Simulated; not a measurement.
Method: DFT PBE, scalar-relativistic, plane waves, PAW. Several structures of Sc₂F₃ from a search were relaxed, and the powder pattern of one of them was computed from 10° to 70° in 2θ (λ = 1.5406 Å).

Cu Kα1 powder pattern (kinematic, no thermal factors).
| 2θ (°) | relative intensity |
| --- | --- |
| 24.82 | 8 |
| 28.86 | 100 |
| 33.22 | 22 |
| 34.31 | 13 |
| 34.65 | 3 |
| 41.56 | 12 |
| 42.19 | 7 |
| 47.69 | 8 |
| 48.20 | 26 |
| 50.90 | 16 |
| 51.88 | 4 |
| 54.49 | 1 |
| 55.19 | 2 |
| 56.70 | 25 |
| 57.62 | 5 |
| 59.80 | 12 |
| 63.01 | 9 |
| 65.08 | 5 |
| 69.73 | 8 |

Question: Which structure gives it?
1.

```
Sc F
1.0
     6.11591   -1.64803    0.00000
     6.11591    1.64803    0.00000
    -3.60630    0.00000    7.23385
Sc F
4 6
Cartesian
  6.7543 0.0000 2.1739
  1.8712 0.0000 5.0600
  10.8306 0.0000 0.4419
  -2.2051 0.0000 6.7920
  0.2311 0.0000 3.6886
  8.3944 0.0000 3.5453
  4.6536 0.0000 1.8556
  0.1810 0.0000 6.4624
  3.9720 0.0000 5.3782
  8.4445 0.0000 0.7714
```

2.

```
Sc F
1.0
     3.08387   -3.28194    0.00000
     3.08387    3.28194    0.00000
     0.00000    0.00000    4.06639
Sc F
2 3
Cartesian
  1.5419 1.6410 0.0000
  1.5419 -1.6410 0.0000
  1.5419 1.6410 2.0332
  1.5419 -1.6410 2.0332
  0.0000 0.0000 0.0000
```

3.

```
Sc F
1.0
     3.81117    0.00000    0.00000
     0.00000    3.81117    0.00000
     0.00000    0.00000   10.56529
Sc F
4 6
Direct
  0.50000 0.00000 0.10158
  0.50000 0.00000 0.60158
  0.00000 0.50000 0.39842
  0.00000 0.50000 0.89842
  0.75000 0.75000 0.75000
  0.25000 0.25000 0.75000
  0.75000 0.25000 0.25000
  0.25000 0.75000 0.25000
  0.00000 0.00000 0.00000
  0.50000 0.50000 0.50000
```

Answer: 3. Its strongest line, at 2θ = 28.86°, has d = λ/(2 sin θ) = 3.091 Å and is the (1 0 2) reflection of the conventional P4_2/n cell with a = 3.811 Å, c = 10.565 Å. The others have their strongest lines at 32.3° (C2/m); 40.1° (Cmmm). In energy it lies 288 meV/atom above the lowest of those shown.

These are computed cells and needn't be stable.

Timing: 3 of the runs behind this (PBE cell relaxation; inputs of 5 to 10 atoms) took 80 s to 3.6 min of wall time each, on one thread of Arm Neoverse V2. Launch command: `dft run input.yaml --threads 1 --pin off --max-ram 2560MiB --backend cpu --events-out ev --progress --plain --runs-dir out`. The hosts were shared, and the program was a development build.
